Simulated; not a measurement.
CaTiO3 in the cubic perovskite structure, relaxed with r2SCAN in a PAW code: the symmetry is Pm-3m (No. 221, cubic); a = 3.852 Å in the conventional setting, 11.43 Å³ an atom. Around Ca lie 12 O at 2.72 Å; around Ti lie 6 O at 1.93 Å; around O lie 2 Ti at 1.93 Å and 4 Ca at 2.72 Å. It was then strained (isotropic on every length). Unstrained, HSE06 gives 3.395 eV (R → Γ, 4×4×4 mesh), and the band edges keep their places in every row. Stress is positive in compression. Spin-unpolarised throughout. Whether this structure exists isn't addressed.

| strain (%) | ln(V/V₀) | ΔE_g, HSE06 (eV) | Δpressure, r2SCAN (GPa) | Δ(mean ε∞, r2SCAN) |
| --- | --- | --- | --- | --- |
| -4.0 | -0.1225 | +0.258 | +30.95 | -0.12 |
| -3.0 | -0.0914 | +0.200 | +21.62 | -0.10 |
| -2.0 | -0.0606 | +0.136 | +13.44 | -0.07 |
| +1.0 | +0.0299 | -0.072 | -5.46 | +0.05 |
| +2.0 | +0.0594 | -0.145 | -10.19 | +0.10 |
| +3.0 | +0.0887 | -0.221 | -14.28 | +0.16 |

Q: Fit ΔE_g = a x + b x² to these rows by least squares, with x = ln(V/V₀).

A: The normal equations take Σx² = 3.932e-02, Σx³ = -1.890e-03, Σx⁴ = 3.836e-04, ΣxΔE = -8.850e-02 and Σx²ΔE = 3.727e-03, and give a = -2.34 eV, b = -1.8 eV; the largest residual is 0.001 eV. a is the volume deformation potential of this gap.

Q: Fit the change of pressure in the same way.

A: Δpressure = -198.3 x + (434) x² GPa. So B₀ = 198.3 GPa and B′ ≈ 2 × 434/198.3 = 4.4; two terms over so wide a range bias B₀ by a few per cent and B′ by more; the gap's pressure coefficient at zero is −a/B₀ = +12 meV/GPa, with HSE06's a and r2SCAN's B₀.

Q: Predict the withheld row at -1.0 % (x = -0.0302).

A: ΔE_g ≈ -2.34 × (-0.0302) + (-1.8) × (-0.0302)² = +0.069 eV, and Δpressure ≈ +6.38 GPa. The runs give +0.070 eV and +6.26 GPa, off by +0.001 eV and -0.12 GPa.

Q: Fit the last column too (unstrained value 5.58), and predict it for the withheld row.

A: Δ = +1.45 x + (3.9) x², which gives -0.04 at x = -0.0302; the run gives -0.04.

The meshes of the hybrids are coarse, so their gaps aren't converged to the digits shown.

For a response run the program warns that the ground state's bands aren't all converged, so ε∞ carries an extra error.

Timing: 24 timed runs behind this (inputs of 5 atoms) took 2 to 40 s of wall time each (median 23 s), on 2 threads of AMD EPYC 7R13 (Zen 3), where recorded, plus one NVIDIA H100 GPU for 14 of the runs. For example: r2SCAN single point (8 runs), 2 to 3.3 s each on 2 threads; HSE06 single point (8 runs), 17 to 29 s each on 2 threads, plus one NVIDIA H100 GPU for 6 of the runs. Each time covers all that its run computed. Some hosts were shared with other jobs. The program was a development build.
